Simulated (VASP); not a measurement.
**Dynamics of ZnAu at finite temperature**

Aim: follow ZnAu in time and read averages from the run. The start is a cell from a database of measured crystal structures.

Calculated with VASP 6.6.1; PBE with D3(BJ); plane waves and PAW (Au, Zn).

### 1. The structure

The structure is cubic, space group Pm-3m (No. 221). Conventional cell: a = 3.147 Å, b = 3.147 Å, c = 3.147 Å, α = 90.00°, β = 90.00°, γ = 90.00°. Nearest to Au lie 8 Zn at 2.73 Å. Nearest to Zn lie 8 Au at 2.73 Å. Farther neighbours are not listed.

As a file:

```xyz
2
Lattice="3.1470 0.0000 0.0000 0.0000 3.1470 0.0000 0.0000 0.0000 3.1470" Properties=species:S:1:pos:R:3 pbc="T T T"
Au    0.0000    0.0000    0.0000
Zn    1.5735    1.5735    1.5735
```

### 2. Relax the host

The later steps need the crystal at this functional's own lattice; a raised cutoff keeps the stress reliable while the cell changes.

File INCAR:

```
SYSTEM = ZnAu
PREC = Accurate
ENCUT = 360
EDIFF = 1E-06
NELM = 120
ISMEAR = 1
SIGMA = 0.15
LREAL = .FALSE.
ALGO = Normal
GGA = PE
IVDW = 12
NBANDS = 17
LASPH = .TRUE.
LORBIT = 11
LWAVE = .FALSE.
LCHARG = .FALSE.
KPAR = 4
IBRION = 2
NSW = 40
ISIF = 3
EDIFFG = -0.02
POTIM = 0.4
```

File POSCAR:

```
ZnAu
1.0
    3.1470000000      0.0000000000      0.0000000000
    0.0000000000      3.1470000000      0.0000000000
    0.0000000000      0.0000000000      3.1470000000
Au Zn
1 1
Direct
    0.0000000000      0.0000000000      0.0000000000
    0.5000000000      0.5000000000      0.5000000000
```

File KPOINTS:

```
Automatic mesh
0
Gamma
10 10 10
0 0 0
```

The projector-augmented-wave data sets are Au and Zn (PBE family, release 64).

Run with:

```
mpirun -np 4 vasp_std
```

Output:

```text
[banner, memory and clock lines left out]
running    4 mpi-ranks, on    1 nodes
 distrk:  each k-point on    1 cores,    4 groups
 distr:  one band on    1 cores,    1 groups

 POSCAR found type information on POSCAR AuZn
 POSCAR found :  2 types and       2 ions
 LDA part: xc-table for (Slater+PW92), standard interpolation
 POSCAR, INCAR and KPOINTS ok, starting setup
 FFT: planning ... GRIDC
 FFT: planning ... GRID_SOFT
 FFT: planning ... GRID
 WAVECAR not read
 entering main loop
       N       E                     dE             d eps       ncg     rms          rms(c)
DAV:   1     0.103740824037E+03    0.10374E+03   -0.94257E+03  1960   0.136E+03
DAV:   2    -0.172704492349E+01   -0.10547E+03   -0.10144E+03  1995   0.267E+02
DAV:   3    -0.516438471196E+01   -0.34373E+01   -0.34212E+01  2080   0.569E+01
DAV:   4    -0.519093009172E+01   -0.26545E-01   -0.26541E-01  2227   0.438E+00
DAV:   5    -0.519122350368E+01   -0.29341E-03   -0.29341E-03  2080   0.480E-01    0.852E+00
DAV:   6    -0.476645827599E+01    0.42477E+00   -0.12749E+00  2022   0.125E+01    0.537E+00
DAV:   7    -0.473959190364E+01    0.26866E-01   -0.31990E-02  2507   0.398E+00    0.285E+00
DAV:   8    -0.473120036431E+01    0.83915E-02   -0.99900E-03  2033   0.104E+00    0.157E-01
DAV:   9    -0.473119486270E+01    0.55016E-05   -0.29264E-04  2371   0.313E-01    0.747E-02
DAV:  10    -0.473120518724E+01   -0.10325E-04   -0.41257E-05  2101   0.674E-02    0.194E-02
DAV:  11    -0.473120610506E+01   -0.91782E-06   -0.23514E-06  1790   0.246E-02
   1 F= -.58237124E+01 E0= -.58237076E+01  d E =-.582371E+01
 curvature:   0.00 expect dE= 0.000E+00 dE for cont linesearch  0.000E+00
 trial: gam= 0.00000 g(F)=  0.000E+00 g(S)=  0.584E-02 ort = 0.000E+00 (trialstep = 0.100E+01)
 search vector abs. value=  0.584E-02
 bond charge predicted
       N       E                     dE             d eps       ncg     rms          rms(c)
DAV:   1    -0.481286358284E+01   -0.81658E-01   -0.13170E+00  2013   0.197E+01    0.211E+00
DAV:   2    -0.471869011983E+01    0.94173E-01   -0.26874E-01  2159   0.122E+01    0.716E-01
DAV:   3    -0.471315216178E+01    0.55380E-02   -0.11497E-02  1922   0.116E+00    0.469E-01
DAV:   4    -0.471168758536E+01    0.14646E-02   -0.65514E-04  2784   0.887E-01    0.214E-01
DAV:   5    -0.471122516696E+01    0.46242E-03   -0.36688E-04  2366   0.287E-01    0.180E-02
DAV:   6    -0.471122581545E+01   -0.64849E-06   -0.42563E-05  2023   0.831E-02    0.704E-03
DAV:   7    -0.471122573587E+01    0.79577E-07   -0.60624E-07  1144   0.305E-02
   2 F= -.58248443E+01 E0= -.58248232E+01  d E =-.113181E-02
 trial-energy change:   -0.001132  1 .order   -0.001034   -0.005841    0.003773
 step:   0.6219(harm=  0.6076)  dis= 0.00000  next Energy=    -5.825552 (dE=-0.184E-02)
 bond charge predicted
       N       E                     dE             d eps       ncg     rms          rms(c)
DAV:   1    -0.473429764041E+01   -0.23072E-01   -0.18878E-01  1992   0.767E+00    0.793E-01
DAV:   2    -0.472106340634E+01    0.13234E-01   -0.36924E-02  2166   0.418E+00    0.287E-01
DAV:   3    -0.472021987975E+01    0.84353E-03   -0.14492E-03  1940   0.372E-01    0.187E-01
DAV:   4    -0.471996934361E+01    0.25054E-03   -0.12809E-04  2771   0.339E-01    0.584E-02
DAV:   5    -0.471993001204E+01    0.39332E-04   -0.44192E-05  2039   0.704E-02    0.571E-03
DAV:   6    -0.471993053482E+01   -0.52278E-06   -0.28140E-06  1684   0.215E-02
   3 F= -.58254997E+01 E0= -.58254875E+01  d E =-.178728E-02
 curvature:  -0.30 expect dE=-0.879E-06 dE for cont linesearch -0.879E-06
 trial: gam= 0.00000 g(F)=  0.121E-64 g(S)=  0.290E-05 ort =-0.130E-03 (trialstep = 0.924E+00)
 search vector abs. value=  0.290E-05
 reached required accuracy - stopping structural energy minimisation
```

Elapsed: 7.4 s, on 4 MPI ranks of Intel Xeon 6975P-C (Granite Rapids), shared host; peak memory 0.58 GiB; 26 s of CPU time.

The logs omit lines about the potential files and the build; timing stands in the text.

From OUTCAR (step 2):

```text
ion  position               nearest neighbor table
   1  0.000  0.000  0.000-   2 2.73   2 2.73   2 2.73   2 2.73   2 2.73   2 2.73   2 2.73   2 2.73

  LATTYP: Found a simple cubic cell.
 ALAT       =     3.1470000000

 Subroutine GETGRP returns: Found 48 space group operations
 (whereof 48 operations were pure point group operations)

The static configuration has the point symmetry O_h .

 Found     56 irreducible k-points:

   k-points           NKPTS =     56   k-points in BZ     NKDIM =     56   number of bands    NBANDS=     17

   dimension x,y,z NGX =    20 NGY =   20 NGZ =   20
   dimension x,y,z NGXF=    40 NGYF=   40 NGZF=   40

   ENCUT  =  360.0 eV  26.46 Ry    5.14 a.u.   4.87  4.87  4.87*2*pi/ulx,y,z

   NELECT =      23.0000    total number of electrons

 k-points in reciprocal lattice and weights: Automatic mesh
   0.00000000  0.00000000  0.00000000       0.001
   0.10000000  0.00000000  0.00000000       0.006
   0.20000000  0.00000000  0.00000000       0.006
   0.30000000  0.00000000  0.00000000       0.006
   0.40000000  0.00000000  0.00000000       0.006
   0.50000000  0.00000000  0.00000000       0.003
   0.10000000  0.10000000  0.00000000       0.012
   0.20000000  0.10000000  0.00000000       0.024
   0.30000000  0.10000000  0.00000000       0.024
[...]
0.50000000  0.50000000  0.40000000       0.006
   0.50000000  0.50000000  0.50000000       0.001

 Edisp (eV)   -1.11362

 average (electrostatic) potential at core
       1 -67.1372       2 -32.6889

 E-fermi :   7.2732

 k-point     1 :       0.0000    0.0000    0.0000
  band No.  band energies     occupation
    ...
      7       1.7617      2.00000
      8       1.7617      2.00000
      9       3.4683      2.00000
     10       3.4683      2.00000
     11       3.4683      2.00000
     12      12.2532      0.00000
     13      12.2532      0.00000
     14      12.2532      0.00000
     15      16.2378      0.00000
     16      19.4566      0.00000
    ...

 k-point     2 :       0.1000    0.0000    0.0000
  band No.  band energies     occupation
    ...
      7       1.7313      2.00000
      8       1.8097      2.00000
      9       3.3328      2.00000
     10       3.3328      2.00000
     11       3.4531      2.00000
     12      10.9725      0.00000
     13      12.5902      0.00000
     14      12.5902      0.00000
     15      16.9645      0.00000
     16      19.2641      0.00000
    ...

 k-point     3 :       0.2000    0.0000    0.0000
  band No.  band energies     occupation
    ...
      7       1.6465      2.00000
      8       1.9338      2.00000
      9       3.0039      2.00000
     10       3.0039      2.00000
     11       3.4129      2.00000
     12       8.8075     -0.00000
     13      13.5238      0.00000
     14      13.5238      0.00000
     15      17.5429      0.00000
     16      18.7866      0.00000
    ...

 Edisp (eV)   -1.10557

  Total       0.00708     0.00708     0.00708     0.00000     0.00000    -0.00000
  in kB       0.36793     0.36793     0.36793     0.00000     0.00000    -0.00000
  external pressure =        0.37 kB  Pullay stress =        0.00 kB

  energy-cutoff  :      360.00
  volume of cell :       30.81
      direct lattice vectors                 reciprocal lattice vectors
     3.135003615  0.000000000 -0.000000000     0.318978899 -0.000000000 -0.000000000
     0.000000000  3.135003615 -0.000000000    -0.000000000  0.318978899 -0.000000000
     0.000000000  0.000000000  3.135003615     0.000000000  0.000000000  0.318978899

 POSITION                                       TOTAL-FORCE (eV/Angst)
 -----------------------------------------------------------------------------------
      0.00000      0.00000      0.00000        -0.000000      0.000000      0.000000
      1.56750      1.56750      1.56750         0.000000     -0.000000      0.000000
 -----------------------------------------------------------------------------------
    total drift:                               -0.000000      0.000000     -0.000000

  FREE ENERGIE OF THE ION-ELECTRON SYSTEM (eV)
  ---------------------------------------------------
  free  energy   TOTEN  =        -5.8254997258 eV

  energy  without entropy=       -5.8254630768  energy(sigma->0) =       -5.82548751

 reached required accuracy - stopping structural energy minimisation

 total charge
# of ion       s       p       d       tot
------------------------------------------
    1        0.627   0.404   8.709   9.740
    2        0.525   0.459   9.768  10.752
--------------------------------------------------
tot          1.152   0.863  18.477  20.492

[... 3 further parts left out ...]
```

This run has no spin polarisation. Its electron count is odd, so without a moment it is a metal by construction. Dispersion corrections of this kind ignore metallic screening and tend to overbind metals. The run keeps the 48 symmetry operations of its start, so it cannot find a distortion of lower symmetry.

Step by step:

```tsv
step	energy less that of the first step (eV)	largest force (eV/Å)	pressure (GPa)	volume (Å³)
1	0.0000	0.0000	-1.63	31.17
2	-0.0011	0.0000	1.07	30.60
3	-0.0018	0.0000	0.04	30.81
```

```tsv
conventional cell, symmetrised	before	after	change
a (Å)	3.147	3.135	-0.4 %
b (Å)	3.147	3.135	-0.4 %
c (Å)	3.147	3.135	-0.4 %
volume (Å³/atom)	15.58	15.41	-1.1 %
```

The relaxed structure:

```
Au Zn
1.0
     3.13500    0.00000    0.00000
     0.00000    3.13500    0.00000
     0.00000    0.00000    3.13500
Au Zn
1 1
Direct
  0.00000 0.00000 0.00000
  0.50000 0.50000 0.50000
```

This step gave:

```
electronic cycles                               : 24
electrons                                       : 23
free energy (TOTEN)                             : -5.825 eV
Fermi energy                                    : 7.273 eV
labelled metallic, from the levels on this mesh : yes
```

The run ended after 3 ionic steps, 0.002 eV below its first step, once forces and stress met EDIFFG = -0.02.

(Continued in part 2 of 3.)

[Lines on the potential files, build, host, timing and source positions are cut from VASP's logs without a mark.]

[Logs are printed without paths, hosts, clocks, repeated set-up lines and the standing remarks that a program may print on its own settings, such as how far it seeks lower states.]

[Hosts, paths, dates, database ids (printed as entryN), source tags and the programs' standing remarks are cut or masked in the printed files.]

[Runs that stopped without an error message from VASP are left out.]
